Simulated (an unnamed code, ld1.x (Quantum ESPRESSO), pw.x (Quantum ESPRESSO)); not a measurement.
# Equation-of-state test of one TM potential (silver (Ag))

```
Element                 : silver (Ag)
Generator               : ld1.x (Quantum ESPRESSO) 7.5
Type                    : norm-conserving Troullier–Martins (Kleinman–Bylander form)
Functional              : PBE
Relativity              : scalar-relativistic
Frozen core             : [Kr]
Valence charge          : 11
Reference configuration : 4d10 5s1 5p0
Partial waves           : 5s (bound): rc 2.75 bohr; 5p (bound, empty): rc 3.65 bohr; 4d (bound): rc 1.25 bohr
Local potential         : all-electron potential smoothed inside 2.95 bohr (lloc = -2)
Core correction         : Bessel-smoothed model core, default radius (core density twice the valence density)
```

Atomic tests: cutoffs needed: 80 Ry and 90 Ry (the cutoffs (Ry, on a coarse ladder) from which the occupation-weighted sum of valence levels, in a spherical-Bessel basis at the reference potential, stays within 10 and 1 mRy of its value at 400 Ry); ghost test: no extra level below or beside the all-electron valence levels (s, p, d, f tested) (spherical-Bessel basis up to 400 Ry, 20 bohr box); configuration tests: 2 of 7 tests not solved or not reliable.

Crystal test: bcc Ag in pw.x 7.5, no spin, 14³ k-points, Fermi–Dirac smearing 0.01 Ry, cutoffs 110/440 Ry. The reference is all-electron LAPW (unnamed code) with the same functional, mesh and smearing; V0 and B0 come from Birch–Murnaghan fits to the pressures at five volumes. Errors are pseudo minus all-electron; Δ is the rms difference of the E(V) curves that follow from these fits, minima aligned, over ±6 % about the mean V0. Mesh and smearing are coarse, so the numbers serve the comparison and aren't converged zero-temperature values; the lattice is a test structure that the element need not adopt.

```json
{"V (Å³/atom)": "17.054", "P all-electron (GPa)": "5.55", "P pseudo (GPa)": "13.57"}
{"V (Å³/atom)": "17.503", "P all-electron (GPa)": "2.69", "P pseudo (GPa)": "9.80"}
{"V (Å³/atom)": "17.952", "P all-electron (GPa)": "0.27", "P pseudo (GPa)": "6.59"}
{"V (Å³/atom)": "18.401", "P all-electron (GPa)": "-1.78", "P pseudo (GPa)": "3.85"}
{"V (Å³/atom)": "18.850", "P all-electron (GPa)": "-3.51", "P pseudo (GPa)": "1.52"}
```

All-electron: a0 = 3.302 Å (V0 = 18.01 Å³/atom), B0 = 87.5 GPa.

Pseudopotential: mean pressure error (GPa): +6.42. The pressure does not cross zero within the volumes sampled, so no fit is given. The largest radius (3.65 bohr) exceeds half the bond length (2.70 bohr), so the spheres overlap, which is one possible source of error among others. This is a poor potential for the solid. Atomic configuration tests: 2 of 7 tests not solved or not reliable.

Problem. At the middle volume, how do free energy and pressure move when the wave cutoff is lowered (ecutrho kept at four times it)?

Solution.

```json
{"cutoff (Ry)": "50", "shift of F (meV/atom)": "+4019.1", "shift of P (GPa)": "-155.89"}
{"cutoff (Ry)": "66", "shift of F (meV/atom)": "+419.3", "shift of P (GPa)": "-25.54"}
{"cutoff (Ry)": "88", "shift of F (meV/atom)": "+4.4", "shift of P (GPa)": "-0.70"}
```

Input at the middle volume:

```
&control
  calculation='scf', prefix='x', pseudo_dir='./', outdir='./tmp', tstress=.true., disk_io='low'
/
&system
  ibrav=0, nat=1, ntyp=1, ecutwfc=110, ecutrho=440, nbnd=13,
  occupations='smearing', smearing='fd', degauss=0.01
/
&electrons
  conv_thr=1e-09, mixing_beta=0.4, electron_maxstep=70
/
ATOMIC_SPECIES
Ag 1.0 Ag.UPF
CELL_PARAMETERS angstrom
  -1.64949479 1.64949479 1.64949479
  1.64949479 -1.64949479 1.64949479
  1.64949479 1.64949479 -1.64949479
ATOMIC_POSITIONS crystal
Ag 0.0000 0.0000 0.0000
K_POINTS automatic
14 14 14 0 0 0
```

```bash
pw.x < Ag.scf.in > Ag.scf.out
```

Lines of the output:

```
Message from routine setup:
     using ibrav=0 with symmetry is DISCOURAGED, use correct ibrav instead
     lattice parameter (alat)  =       5.3990  a.u.
     unit-cell volume          =     121.1461 (a.u.)^3
     number of electrons       =        11.00
     number of Kohn-Sham states=           13
     kinetic-energy cutoff     =     110.0000  Ry
     charge density cutoff     =     440.0000  Ry
     scf convergence threshold =      1.0E-09
     Exchange-correlation= PBE
     number of k points=   104  Fermi-Dirac smearing, width (Ry)=  0.0100
     iteration #  1     ecut=   110.00 Ry     beta= 0.40
     total energy              =     -98.51770579 Ry
     estimated scf accuracy    <       0.05306658 Ry
     iteration #  2     ecut=   110.00 Ry     beta= 0.40
     total energy              =     -98.52795806 Ry
     estimated scf accuracy    <       0.00044963 Ry
     iteration #  3     ecut=   110.00 Ry     beta= 0.40
     total energy              =     -98.52799111 Ry
     estimated scf accuracy    <       0.00014716 Ry
     iteration #  4     ecut=   110.00 Ry     beta= 0.40
     total energy              =     -98.52799591 Ry
     estimated scf accuracy    <       0.00000035 Ry
     iteration #  5     ecut=   110.00 Ry     beta= 0.40
     total energy              =     -98.52799594 Ry
     estimated scf accuracy    <       0.00000014 Ry
     iteration #  6     ecut=   110.00 Ry     beta= 0.40
     the Fermi energy is    12.3186 ev
!    total energy              =     -98.52799595 Ry
     estimated scf accuracy    <          2.5E-10 Ry
     smearing contrib. (-TS)   =      -0.00166702 Ry
     The total energy is F=E-TS. E is the sum of the following terms:
     one-electron contribution =      -2.15358042 Ry
     hartree contribution      =      13.77266641 Ry
     xc contribution           =     -39.51114264 Ry
     ewald contribution        =     -70.63427227 Ry
     convergence has been achieved in   6 iterations
          total   stress  (Ry/bohr**3)                   (kbar)     P=       65.88
```

The run at the middle volume (104 k-points, 6 iterations) took about 28 s on one core of a shared host (Neoverse-V2, 96 threads, 742 GiB, load 50).
